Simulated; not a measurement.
YSi, a slab in vacuum

```
Si Y
1.0
     3.90135    0.00000    0.00000
     0.03929   -5.74667    0.00000
     0.00000    0.00000   23.95151
Si Y
4 4
Direct
  0.74600 0.33963 0.45281
  0.72226 0.60849 0.62568
  0.17247 0.04441 0.49009
  0.20280 0.30335 0.64512
  0.71636 0.76122 0.40809
  0.71883 0.10025 0.57533
  0.25064 0.30070 0.35488
  0.31861 0.55718 0.52821
```

Method: r2SCAN, dipole correction along c, no spin polarisation; PAW, plane waves to 500 eV, 5×3×1 (shifted by 0, 0.5, 0 steps) mesh, fermi-dirac occupations (width 0.072 eV), atoms fixed.

(1) Where is the largest force?

(2) What happens at the Fermi level?

Origin: a slab in vacuum, so it need not be a known compound. Caveats: the exchange-correlation potential is rough where the density is thin; the k mesh is coarse if the cell is a metal; atoms or cell far from equilibrium; stress is the mean over slab and vacuum.

## Answers

(1) The largest is on Si4: 2.57 eV/Å, components (0.33, -2.51, -0.44). It makes 53° with the line to a nearest neighbour, Si2 at 2.60 Å.

(2) It is a metal, with about 5.2 states/eV a cell as the mean within 0.25 eV of the Fermi level, mostly Y d (65 %) and Si p (22 %).

Run time: the run behind this (8 atoms in its input) took 76 s of wall time on 2 threads (processor not recorded). The command was `dft run input.yaml --threads 2 --pin off --max-ram 2560MiB --backend cpu --events-out ev --progress --plain --runs-dir out`. The program was a development build.
